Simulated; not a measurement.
Theory: DFT PBE, scalar-relativistic, plane waves, PAW. Settings: cutoff 420 eV, Γ-centred meshes spaced at most about 0.3 Å⁻¹ (2π included), Gaussian smearing. No spin polarisation.

These are static total energies at zero pressure.

Two relaxed structures of Y₂PdO₄:

A. Space group I4/mmm (No. 139), tetragonal, a = 5.468 Å, c = 6.191 Å. Y has 8 O at 2.48 Å, 2 Y at 3.10 Å and 4 Pd at 3.14 Å; Pd is surrounded by 4 O at 1.97 Å and 8 Y at 3.14 Å; around O lie 1 Pd at 1.97 Å and 4 Y at 2.48 Å.

B. Space group C2/m (No. 12), monoclinic, a = 9.312 Å, b = 5.581 Å, c = 3.659 Å, β = 93.2°. Y has 6 O at 2.29–2.32 Å, 1 Pd at 3.11 Å, 2 O at 3.18 Å and 2 Pd at 3.41 Å; around Pd lie 4 O at 2.04 Å, 2 Y at 3.11 Å and 4 Y at 3.41 Å; O has 1 Pd at 2.04 Å and 3 Y at 2.29–2.32 Å.

Question: Which form is favoured at zero pressure, and by what margin per atom?

Answer: B is lower, by 191 meV/atom. A has space group I4/mmm (No. 139), 13.2 Å³/atom and a gap of 1.22 eV on its mesh; B has space group C2/m (No. 12), 13.6 Å³/atom and a gap of 1.65 eV. Counting O atoms around Pd and Y (those within 1.25 times the shortest such distance or 1.15 times the sum of covalent radii), A has Y 8, Pd 4 and B has Y 6, Pd 4. Both come from invented guesses.

Kohn–Sham gaps at this level usually fall short of measured ones. Cells relaxed within their symmetry can be saddle points.
